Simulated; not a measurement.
# FeBiO3 at a changed volume: Quadrupolar parameters

The cell is a diffraction structure from the COD, relaxed with PBE at fixed cell and then changed (volume scaled by 0.94, ions relaxed).

Space group R3c:H (No. 161); a = 5.4631, c = 13.5696 Å, γ = 120.00°.

```csv
site,Wyckoff,site symmetry,x,y,z
Fe,6a,3.,0.6667,0.3333,0.3056
Bi,6a,3.,0.0000,0.0000,0.2026
O,18b,1,0.0172,0.4352,0.2404
```

One atom of each set is listed; the run and its k-mesh use a cell of 10 atoms with edges of 5.46, 5.46, 5.51 Å.

Computed with an electronic-structure code: DFT, PBE, plane waves and PAW, scalar-relativistic, collinear spin, 420 eV cutoff, Γ-centred 7×8×7 k-points, Fermi–Dirac smearing 0.02 eV. Start moments as typed (μB): 5 on each Fe, none on the rest. The program fits them to the shells of the files, so those used differ somewhat.

C_Q = eQV_zz/h, which is 24.18 MHz for Q = 1 b and V_zz = 10²¹ V/m²; η = (V_xx − V_yy)/V_zz.

²⁰⁹Bi: I = 9/2, Q = -516.0 mb; 17O: I = 5/2, Q = -25.58 mb. Quadrupole moments are those of Pyykkö's year-2017 table.

| site | atoms | first shell | V_xx, V_yy, V_zz (10²¹ V/m²) | η | C_Q (MHz) |
| --- | --- | --- | --- | --- | --- |
| Fe | 2 | 6 O at 1.92–2.07 Å | -1.05, -1.06, 2.11 | 0.00 | – |
| Bi | 2 | 6 O at 2.34–2.39 Å | 3.64, 3.68, -7.32 | 0.00 | 91.3 |
| O | 6 | 2 Fe at 1.92–2.07 Å, 2 Bi at 2.34–2.39 Å; also 2 Bi at 3.18–3.26 Å | 0.57, 1.83, -2.40 | 0.53 | 1.48 |

Fe has no stable isotope with a ground-state quadrupole moment in the table, so no C_Q is given.

The moments were started parallel, and the run ended with some of them reversed. Spin–orbit coupling is left out, which by the program's warning shifts gradients at and beside heavy atoms such as Bi by some per cent, and by up to a factor of two. With these PAW files V_zz is typically within 2 to 3 % of all-electron values, but misses above 10 % occur on Fe. At this changed cell the PBE pressure is 12 GPa. The magnetic order is the one that the run reached from its start moments, not necessarily the measured one.

Run time: the run behind this (10 atoms in its input) took 5.8 min on 4 threads of Intel Xeon Platinum 8488C (Sapphire Rapids), with a peak memory of 3.1 GiB. The command was `dft run input.yaml --threads 4 --pin off --max-ram 8192MiB --backend cpu --events-out ev --progress --plain --runs-dir out`. The host was shared, and the program was a development build.
